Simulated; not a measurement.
Write the native input for the program that does the following.

```yaml
Task: single point
Functional: PBE
Potentials_or_basis: all-electron LAPW, scalar-relativistic
Cutoff: 301 eV (chosen from the basis error)
Basis_error_allowed: 0.001 eV/atom
k_mesh: 11 × 11 × 7
Occupations: fermi-dirac, width 0.05 eV
Spin: no spin polarisation
```

Crystal: NbW.

```
Nb W
1.0
     2.80065    0.00000    0.00000
    -1.40033    2.42543    0.00000
     0.00000    0.00000    3.99328
Nb W
1 1
Direct
  0.33333 0.66667 0.00000
  0.66667 0.33333 0.50000
```

The cell was built by a generator and needn't be a form met in nature.

The input as run:

input.yaml

```yaml
crystal:
  lattice:
    - [2.80065031, 0.0, 0.0]
    - [-1.40032515, 2.42543431, 0.0]
    - [0.0, 0.0, 3.9932808]
  atoms:
    - { symbol: Nb, position: [0.33333333, 0.66666667, 0.0] }
    - { symbol: W, position: [0.66666667, 0.33333333, 0.5] }
kpoints:
  mp_grid: { grid: [11, 11, 7] }
scf:
  occupations: { method: fermi_dirac, width: 0.05 }
hamiltonian:
  xc: pbe
  pseudopotentials: { kind: all_electron, lapw: { basis_error: 0.001 } }
output:
  forces: true
  stress: true
  eigenvalues: true
  populations: true
```

Potentials or basis: all-electron LAPW, scalar-relativistic.

Launch:

```sh
$ dft run input.yaml --threads 1 --pin off --max-ram 3072MiB --backend cpu --events-out ev --progress --plain --runs-dir out
```

It gave:

```yaml
Pressure: 86.5 GPa
Band_gap_on_the_k_mesh: none (metal or under the smearing width)
Loewdin_charges: Nb -0.11; W +0.19 e
```

Caveat: the pressure on the cell as given is tens of GPa.

Wall time 120 s on 1 thread of Intel(R) Xeon(R) Processor @ 2.50GHz (Skylake/Cascade Lake) (shared host), peak memory 0.43 GiB.
